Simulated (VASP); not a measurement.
Here is a VASP 6.6.1 calculation.

Contents of INCAR:

```
SYSTEM = CaS
  ALGO = Fast
  DIPOL = 0.5 0.5 0.500
  EDIFF = 1E-6
  ENCUT = 520
  GGA = PE
  IDIPOL = 3
  ISIF = 2
  ISMEAR = 0
  IVDW = 12
  KPAR = 4
  LASPH = .True.
  LCHARG = .True.
  LDIPOL = .True.
  LREAL = .False.
  LVACPOTAV = .True.
  LVHAR = .True.
  LWAVE = .False.
  NELM = 80
  PREC = Accurate
  SIGMA = 0.03
```

File KPOINTS:

```
k-points
0
Gamma
  7 7 1
  0 0 0
```

POSCAR

```
CaS                                     
1.0
    3.9884923500      0.0000000000      0.0000000000
    0.0000000000      3.9884923500      0.0000000000
    0.0000000000      0.0000000000     28.1014500000
  Ca              S             
     6     6
Direct
     0.0000000000000000    0.0000000000000000    0.2511331877940509
     0.5000000000000000    0.5000000000000000    0.3487643900522129
     0.0000000000000000    0.0000000000000000    0.4499727524168632
     0.5000000000000000    0.5000000000000000    0.5500272475831368
     0.0000000000000000    0.0000000000000000    0.6512356099477871
     0.5000000000000000    0.5000000000000000    0.7488668122059491
     0.5000000000000000    0.5000000000000000    0.2474460165111336
     0.0000000000000000    0.0000000000000000    0.3497184996960082
     0.5000000000000000    0.5000000000000000    0.4496062518046420
     0.0000000000000000    0.0000000000000000    0.5503937481953579
     0.5000000000000000    0.5000000000000000    0.6502815003039919
     0.0000000000000000    0.0000000000000000    0.7525539834888664
```

Potentials or basis: VASP PAW PBE potentials, release 64 (Ca_sv, S).

The run is started by

```bash
$ cat potpaw_PBE.64/Ca_sv/POTCAR potpaw_PBE.64/S/POTCAR > POTCAR
$ mpirun -np 4 vasp_std > vasp.out
```

(1) Predict the dispersion energy per atom.

(2) Estimate the ionisation potential of the upper face.

(3) Estimate the largest force.

Answers

(1) -0.299 eV.

(2) 4.85 eV.

(3) 0.004 eV/Å.

The VASP run behind this took 4.2 min of wall time on 4 MPI ranks of Intel Xeon Platinum 8259CL (Skylake/Cascade Lake). The host was shared with other jobs.
